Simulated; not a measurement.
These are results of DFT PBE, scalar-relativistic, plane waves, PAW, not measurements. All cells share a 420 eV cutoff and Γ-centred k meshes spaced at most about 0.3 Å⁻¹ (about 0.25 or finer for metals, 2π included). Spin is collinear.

These are static total energies at zero pressure.

Two relaxed structures of VIn2S3:

A. (parallel moments up to 1.8 μB)

```cif
data_structure
_symmetry_space_group_name_H-M 'C2/m'
_symmetry_Int_Tables_number 12
_cell_length_a 6.4549
_cell_length_b 11.1340
_cell_length_c 7.4901
_cell_angle_alpha 90.000
_cell_angle_beta 106.121
_cell_angle_gamma 90.000
_cell_volume 517.14
loop_
_atom_site_label
_atom_site_type_symbol
_atom_site_symmetry_multiplicity
_atom_site_Wyckoff_symbol
_atom_site_fract_x
_atom_site_fract_y
_atom_site_fract_z
_atom_site_occupancy
In1 In 2 a 0.00000 0.00000 0.00000 1
In2 In 2 d 0.50000 0.00000 0.50000 1
In3 In 4 h 0.50000 0.34106 0.50000 1
V1 V 4 g 0.50000 0.16755 0.00000 1
S1 S 4 i 0.70079 0.00000 0.18134 1
S2 S 8 j 0.24294 0.18023 0.19239 1
```

B. (parallel moments up to 2.0 μB)

```cif
data_structure
_symmetry_space_group_name_H-M 'P3m1'
_symmetry_Int_Tables_number 156
_cell_length_a 3.7577
_cell_length_b 3.7577
_cell_length_c 12.1291
_cell_angle_alpha 90.000
_cell_angle_beta 90.000
_cell_angle_gamma 120.000
_cell_volume 148.32
loop_
_atom_site_label
_atom_site_type_symbol
_atom_site_symmetry_multiplicity
_atom_site_Wyckoff_symbol
_atom_site_fract_x
_atom_site_fract_y
_atom_site_fract_z
_atom_site_occupancy
In1 In 1 b 0.33333 0.66667 0.60765 1
In2 In 1 b 0.33333 0.66667 0.37288 1
V1 V 1 a 0.00000 0.00000 0.09410 1
S1 S 1 c 0.66667 0.33333 0.71198 1
S2 S 1 c 0.66667 0.33333 0.24498 1
S3 S 1 b 0.33333 0.66667 0.01741 1
```

Question: Which form is favoured at zero pressure, and by what margin per atom?

Answer: A is lower, by 117 meV/atom. A has In and V ordered on rock salt sites, space group C2/m (No. 12), 21.5 Å³/atom and no gap on its mesh; B has space group P3m1 (No. 156), 24.7 Å³/atom and no gap. Counting S atoms around In and V (those within 1.25 times the shortest such distance or 1.15 times the sum of covalent radii, 1.27 where that leaves under three; a plus sign parts nearer from farther groups; the shortest distance is added where it exceeds 1.18 times the sum of covalent radii; a slash parts the counts of unlike sites), A has V 6, In 6/6 from 3.0 Å and B has V 3+3, In 3. In A, around In on a site of symmetry 2/m lie 6 S at 2.65–2.70 Å; around V lie 6 S at 2.46–2.49 Å; S on a site of symmetry m is surrounded by 2 V at 2.46 Å, 1 In at 2.65 Å and 3 In at 3.02–3.16 Å; 3 more sites not described. In B, In on its first site is surrounded by 3 S at 2.51 Å and 1 In at 2.85 Å; around V lie 3 S at 2.36 Å and 3 S at 2.84 Å; S on its first site has 3 In at 2.51 Å; 3 more sites not described. Both come from invented guesses.

No dispersion correction is applied, so the spacing and binding between layers, chains or molecules are poorly described (P3m1), and this can change margins and order among such cells. No Hubbard U is applied to the 3d shell of V. Another magnetic order may lie lower. Cells relaxed within their symmetry can be saddle points.
